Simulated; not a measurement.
These are results of DFT PBE, scalar-relativistic, plane waves, PAW, not measurements. Settings: cutoff 420 eV, Γ-centred meshes spaced at most about 0.3 Å⁻¹, and about 0.25 Å⁻¹ or finer for metals (2π included), Gaussian smearing. Spin is collinear in cells that carry moments; the others ran without spin or lost their moments.

Temperature and zero-point effects are left out.

Two relaxed structures of ZrInF3:

1. (parallel moments up to 0.6 μB)

```
CELL_PARAMETERS angstrom
4.42837 0.00000 0.00000
0.00000 4.42837 0.00000
0.00000 0.00000 4.42837
ATOMIC_POSITIONS crystal
Zr 0.50000 0.50000 0.50000
In 0.00000 0.00000 0.00000
F 0.00000 0.50000 0.50000
F 0.50000 0.00000 0.50000
F 0.50000 0.50000 0.00000
```

2. (no moments)

```
CELL_PARAMETERS angstrom
3.54885 0.00000 0.00000
0.00000 3.54885 0.00000
0.00000 0.00000 8.47430
ATOMIC_POSITIONS crystal
Zr 0.00000 0.00000 0.14287
In 0.50000 0.50000 0.75581
F 0.50000 0.00000 0.26823
F 0.00000 0.50000 0.26823
F 0.50000 0.50000 0.05332
```

Task: Which would you expect to be lower, and how large is the difference?

Result: Cell 2 is lower, by 27 meV/atom. Cell 1 has the cubic perovskite type, space group Pm-3m (No. 221), 17.4 Å³/atom and no gap on its mesh; cell 2 has space group P4mm (No. 99), 21.3 Å³/atom and no gap. Counting F atoms around In and Zr (those within 1.25 times the shortest such distance or 1.15 times the sum of covalent radii; a plus sign parts nearer from farther groups; the shortest distance is added where it is long for a bond), cell 1 has Zr 6, In 12 from 3.1 Å and cell 2 has Zr 4+4, In 1 from 2.5 Å. Their magnetic states differ too. Both come from invented guesses.

The k mesh leaves some 4 meV/atom of noise in the energy of each metallic cell. Weakly bound directions are ill-defined at this level, which has no dispersion term (P4mm), and this can change margins and order among such cells. The magnetic state reached may not be the lowest. Cells relaxed within their symmetry can be saddle points. Some types were kept out of the candidates beforehand, so the set may lack a known form.
